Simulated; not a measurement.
# Is this CoW3 structure a true minimum?

It was reached by relaxing an invented guess, and it needn't be the stable form of this composition.

Method: DFT PBE, scalar-relativistic, plane waves, PAW. Settings: cutoff 420 eV, Γ-centred mesh 12×12×14 on the computed 4-atom cell, Gaussian smearing of 0.10 eV; collinear spin from starting moments 1.4 0.0 0.0 0.0 μB.

The cell below (4 atoms, space group P4/mmm (No. 123)) is relaxed within its symmetry.

```cif
data_structure
_symmetry_space_group_name_H-M 'P 1'
_symmetry_Int_Tables_number 1
_cell_length_a 4.3230
_cell_length_b 4.3230
_cell_length_c 3.2053
_cell_angle_alpha 90.000
_cell_angle_beta 90.000
_cell_angle_gamma 90.000
_cell_volume 59.90
loop_
_atom_site_label
_atom_site_type_symbol
_atom_site_fract_x
_atom_site_fract_y
_atom_site_fract_z
_atom_site_occupancy
Co1 Co 0.00000 0.00000 0.00000 1
W1 W 0.50000 0.00000 0.50000 1
W2 W 0.00000 0.50000 0.50000 1
W3 W 0.50000 0.50000 0.00000 1
```

For the test a repeat of it with 8 atoms (edges 4.32, 4.32, 6.41 Å) was strained at random (σ = 1.5 % a component), the atoms were moved at random (σ = 0.10 Å), and all was relaxed again on a coarse 6×6×4 mesh (in the run’s order of axes) with 0.20 eV smearing, with no symmetry imposed.

Spin–orbit coupling, which can matter for W, is left out. The magnetic state reached may not be the lowest.

**Question.** What happens?

**Answer.** It returns, within 1 meV/atom of the unmoved cell on that mesh and with the same symmetry when read at 0.1 Å. So it is stable against the distortions that fit this cell and that this random move excites. Modes that don't fit the cell aren't tested. Another cell of CoW3 relaxed alike but without spin, in P4/mmm, lies 34 meV/atom lower, so this cell isn't the stable form at this level.

Wall-clock times, where recorded: PBE single point (8 atoms), 27 s; PBE cell relaxation (3 runs, 4 to 8 atoms), 53 s to 6.2 min each. They ran on one thread of AMD EPYC 9R45 (Zen 5). Launch command: `dft run input.yaml --threads 1 --pin off --max-ram 2560MiB --backend cpu --events-out ev --progress --plain --runs-dir out`. The times give a sense of scale, and aren't a controlled comparison. The hosts were shared, so the times are rough. The program was a development build.
